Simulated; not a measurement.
A run of the program:

The input input.yaml:

```yaml
crystal:
  lattice:
    - [3.58633, 0.0, 0.0]
    - [0.0, 3.58633, 0.0]
    - [0.0, 0.0, 2.80932]
  atoms:
    - { symbol: Ti, position: [0.0, 0.0, 0.0] }
    - { symbol: As, position: [0.5, 0.5, 0.0] }
hamiltonian:
  xc: lda
  pseudopotentials: { kind: paw }
  hubbard: { sites: [{ species: Ti, l: d, u_eff: 5.0 }] }
kpoints:
  mp_grid: { grid: [8, 8, 9] }
scf:
  occupations: { method: fermi_dirac, width: 0.05 }
output:
  forces: true
  stress: true
  eigenvalues: true
relax:
  f_tol: 0.01
  max_steps: 40
  cell: { stress_tol: 0.05 }
```

Potentials or basis: built-in PAW.

Run with:

```sh
$ dft run input.yaml --threads 2 --pin off --max-ram 5632MiB --backend cpu --events-out ev --progress --plain --runs-dir out
```

Hardware: 2 threads of Intel(R) Xeon(R) Platinum 8259CL CPU @ 2.50GHz (Skylake/Cascade Lake), with other jobs on the host.

Question: Estimate the wall time of this run.

Answer: It took 33 s on 2 threads of Intel(R) Xeon(R) Platinum 8259CL CPU @ 2.50GHz (Skylake/Cascade Lake) (shared host), peak memory 0.45 GiB. Counts: scf iterations 52, plane waves 771, k points 75, bands 18, ion steps 8.
